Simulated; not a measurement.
# PbTe: the cell at several levels of theory

An exercise on one series of results from a longer session: the logs are not shown, and one member is left open.

Code: an electronic-structure code. PAW datasets, plane waves, zero pressure. Simulation only: spin-unpolarised, and no claim that this is the phase found in nature.

### The structure to begin with

In-plane lattice: a = 4.595 Å, b = 4.595 Å, γ = 120.0°; thickness between the outer nuclei 0.40 Å. Pb has 3 Te at 2.68 Å; Te has 3 Pb at 2.68 Å.

The structure in full:

```
Pb Te
1.0
     4.59458    0.00000    0.00000
    -2.29729    3.97902    0.00000
     0.00000    0.00000   16.00000
Pb Te
1 1
Cartesian
  0.0000 2.6527 8.0000
  2.2973 1.3263 8.4000
```
Periodic in the plane only; c spans the vacuum.

The first run:

Input file input.yaml:

```yaml
crystal:
  lattice:
    - [4.594575445, 0.0, 0.0]
    - [-2.2972877225, 3.979019055, 0.0]
    - [0.0, 0.0, 16.0]
  atoms:
    - { symbol: Pb, position: [0.3333333333, 0.6666666667, 0.5] }
    - { symbol: Te, position: [0.6666666667, 0.3333333333, 0.525] }
  periodic: [true, true, false]
kpoints:
  mp_grid: { grid: [6, 6, 1] }
hamiltonian:
  xc: pbe
scf:
  occupations: { method: fermi_dirac, width: 0.02 }
relax:
  f_tol: 0.005
  cell: {}
```

Steps of the session up to this table: Relaxing with PBE; Relaxing with r2SCAN; Relaxation with PBEsol; Relaxation with LDA; HSE06: cell and atoms.

One table of the session follows, with a row left open; its other results are not shown here.

```
 level  a (Å)  area (Å²/atom)
   PBE  4.343           8.168
r2SCAN  4.288           7.961
PBEsol  4.223           7.721
   LDA      ?               ?
 HSE06  4.288           7.962
```

Q: Estimate the row for LDA from the others.

The run gave: a (Å): 4.163; area (Å²/atom): 7.505. In the column «a (Å)» it is the lowest.

What this shows: From the start to the first minimum the area moved by -10.6 %. The area runs from LDA (least) to PBE (most), a spread of 8.8 %, or 4.3 % in length if all axes shared it alike.

Caveats from the session: Warnings in the runs' records: band table not solved further, slab cell height set, xc potential rough in thin density.

Wall time of the runs with 2 atoms in the input: r2SCAN relaxation, 38 s; PBEsol relaxation, 38 s; LDA relaxation, 40 s; PBE relaxation, 47 s; HSE06 relaxation, 2.6 min. They ran on one NVIDIA H100 GPU, with 2 threads of AMD EPYC 7R13 (Zen 3). This isn't a like-for-like benchmark. The hosts were shared with other jobs. The program was a development build.
